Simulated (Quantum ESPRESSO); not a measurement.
Crystal: Si3S.

```
Si S
1.0
     3.78170    0.00000    0.00000
    -1.89085    3.27505    0.00000
     0.00000    0.00000    6.19457
Si S
3 1
Direct
  0.31868 0.00000 0.63732
  0.00000 0.31868 0.63732
  0.68132 0.68132 0.63732
  0.00000 0.00000 0.87832
```

The cell was built by a generator and needn't be a form met in nature.

Base run:

* Program: Quantum ESPRESSO 7.5
* Functional: PBE
* Potentials or basis: SSSP 1.3 efficiency PBE
* Cutoff: 748 eV
* Density cutoff: 5987 eV
* k mesh: 8 × 8 × 5
* Occupations: fermi-dirac, width 0.05 eV
* Spin: no spin polarisation

Its results: band gap on the k mesh none (metal or under the smearing width); pressure 61.3 GPa; largest force 14.649 eV/Å.

The run is repeated on the same cell with these changes: functional from PBE to rev-vdW-DF2; potentials or basis from SSSP 1.3 efficiency PBE to SPMS 1.0 PBE; cutoff from 748 eV to 639 eV; density cutoff from 5987 eV to 2558 eV. What comes out?

Band gap on the k mesh none (metal or under the smearing width); pressure 60.5 GPa; largest force 14.850 eV/Å.

Caveats: the pressure on the cell as given is tens of GPa; this functional lacks dispersion, which binds the layers, so the pressure and a relaxed spacing across them are unreliable (some runs); forces of over 1 eV/Å show positions far from the minimum, so gaps and moduli don't describe the material at rest (some runs); the potentials were made for another functional, which shifts forces and pressure (some runs).

Wall time of the runs with 4 atoms in the input: PBE single point, 32 s; rev-vdW-DF2 single point, 81 s. They ran on one thread of AMD EPYC 9R45 (Zen 5). Launch command: `OMP_NUM_THREADS=1 pw.x -in pw.in > pw.out`. The times give a sense of scale, and aren't a controlled comparison. The hosts were shared with other jobs.
